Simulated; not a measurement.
**AgAu under changes of volume**

One of the cells (20.075 Å³/atom); the others are scaled copies at fixed shape and fractional positions:

```
Ag Au
1.0
     3.05738    0.00000    0.00000
     0.00000    3.05738    0.00000
     0.00000    0.00000    4.29529
Ag Au
1 1
Direct
  0.00000 0.00000 0.00000
  0.50000 0.50000 0.50000
```

The cell was built by a generator and needn't be a form met in nature.

| Property | Result |
| --- | --- |
| Program | unnamed code |
| Functional | PBE |
| Potentials or basis | all-electron LAPW, scalar-relativistic |
| Cutoff | 233 eV (chosen from the basis error) |
| Basis error allowed | 0.0005 eV/atom |
| k mesh | 9 × 9 × 6 |
| Occupations | fermi-dirac, width 0.05 eV |
| Spin | no spin polarisation |

| volume (Å³/atom) | energy over the lowest point (meV/atom) | pressure (GPa) |
| --- | --- | --- |
| 18.871 | 0.00 | -5.4 |
| 19.272 | 15.71 | -7.0 |
| 19.674 | 35.04 | -8.4 |
| 20.075 | 57.45 | -9.5 |
| 20.477 | 82.46 | -10.4 |
| 20.878 | ? | ? |
| 21.280 | 138.63 | -11.9 |

What does the run at 20.878 Å³/atom give?

Energy over the lowest point 109.64 meV/atom; pressure -11.2 GPa.

Worked out: A Birch-Murnaghan fit of order 3 (a polynomial in V^(-2/3)) to the other rows has no minimum within the range. It gives 109.60 meV/atom at 20.878 Å³/atom, against the run's 109.64, and -dE/dV = -11.2 GPa, against -11.2.

Energies are extrapolated to zero smearing.

The runs don't all hold the same shells in valence.

Timing: 7 timed runs behind this (PBE single point; inputs of 2 atoms) needed 11 to 12 s of wall time each (median 12 s), on one thread of Intel Xeon 6975P-C (Granite Rapids). Launch command: `dft run input.yaml --threads 1 --pin off --max-ram 3072MiB --backend cpu --events-out ev --progress --plain --runs-dir out`. The hosts were shared with other jobs. The program was a development build.
